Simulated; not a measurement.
## ZrO₂ under strain: 91Zr NMR of the central transition

Cell: a structure deposited in the COD, relaxed with PBE at fixed cell and then changed (z stretched by 2 %, ions relaxed).

```xyz
3
Lattice="0.0000 2.5450 2.5959 2.5450 0.0000 2.5959 2.5450 2.5450 0.0000" Properties=species:S:1:pos:R:3 pbc="T T T"
Zr    0.0000    0.0000    0.0000
O     1.2725    1.2725    1.2979
O     3.8175    3.8175    3.8938
```

Sites (sets of like atoms) are named by element and the number of their first atom in this list.

Computed with an electronic-structure code: DFT, PBE, plane waves and PAW, scalar-relativistic, 420 eV cutoff, Γ-centred 10×10×10 k-points, Fermi–Dirac smearing 0.02 eV.

91Zr has I = 5/2 and Q = -176.0 mb (Pyykkö 2018); at 9.4 T its Larmor frequency is ν₀ = 37.4 MHz. Only the quadrupole interaction is simulated: positions count from each site's isotropic chemical shift, and shift anisotropy, dipolar and J coupling are left out.

Task: Give C_Q, η, the quadrupolar product P_Q = |C_Q|(1 + η²/3)^½, the second-order isotropic shift and the breadth of the pattern (static powder) for each Zr site.

Result: 

```csv
site,first shell,C_Q (MHz),η,P_Q (MHz),δ_QIS (ppm),breadth (kHz)
Zr,8 O at 2.22 Å,4.27,0.00,4.27,-78.4,15.3
```

δ_QIS = −(ν_Q²/30ν₀²)[I(I+1) − 3/4](1 + η²/3) × 10⁶ ppm with ν_Q = 3|C_Q|/[2I(2I−1)]; it falls as 1/B₀² in ppm, and the breadth as 1/B₀ in kHz.

An axis of threefold or higher order runs through Zr, so V_zz lies along it and η is zero.

Without spin–orbit coupling (the program notes it for Zr) the gradients can shift by some per cent, and by up to a factor of two, as the program warns.

Cost: the run behind this (3 atoms in its input) took 3.9 s (wall time) on one thread of Intel Xeon Platinum 8488C (Sapphire Rapids), with a peak memory of 0.47 GiB. The command was `dft run input.yaml --threads 1 --pin off --max-ram 3072MiB --backend cpu --events-out ev --progress --plain --runs-dir out`. The host was shared with other jobs. The program was a development build.
